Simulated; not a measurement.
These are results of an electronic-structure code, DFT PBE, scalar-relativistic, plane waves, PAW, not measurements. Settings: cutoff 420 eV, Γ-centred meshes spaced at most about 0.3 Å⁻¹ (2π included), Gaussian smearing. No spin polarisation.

Temperature and zero-point effects are left out.

Two relaxed structures of Zn4Te3O:

A. Space group Pm (No. 6), monoclinic, a = 4.372 Å, b = 8.273 Å, c = 5.776 Å, β = 93.9°. Zn on a site of symmetry 1 is surrounded by 1 O at 1.96 Å and 3 Te at 2.70–2.77 Å; Zn on a site of symmetry m is surrounded by 4 Te at 2.63–2.67 Å; around Zn on a second site of symmetry m lie 1 O at 1.88 Å and 2 Te at 2.61 Å; around Te on a site of symmetry 1 lie 4 Zn at 2.61–2.70 Å; around O lie 3 Zn at 1.88–1.96 Å; 1 more site not described.

B. Space group I-42m (No. 121), tetragonal, a = 5.828 Å, c = 11.295 Å. Zn is surrounded by 1 O at 2.05 Å and 3 Te at 2.65–2.74 Å; around Te on a site of symmetry -42m lie 4 Zn at 2.74 Å; Te on a site of symmetry -4 has 4 Zn at 2.65 Å; O is surrounded by 4 Zn at 2.05 Å.

**Question.** Which would you expect to be lower, and how large is the difference?

**Answer.** They are level within the accuracy (2 meV/atom apart, with A the lower in these runs). A has space group Pm (No. 6), 26.0 Å³/atom and a gap of 0.76 eV on its mesh; B has space group I-42m (No. 121), 24.0 Å³/atom and a gap of 0.31 eV. Counting O or Te atoms around Zn (for each partner element, those within 1.25 times its shortest distance or 1.15 times the sum of covalent radii, where it is the nearest in units of that sum or under 1.3; a slash parts the counts of unlike sites), A has Zn 3/4 and B has Zn 4. Origin: A, invented, then shaken at random and relaxed again; B, invented.

These runs have no spin–orbit coupling, which can matter for Te. Kohn–Sham gaps at this level usually fall short of measured ones. The missing spin–orbit coupling can work the other way here. Cells relaxed within their symmetry can be saddle points.
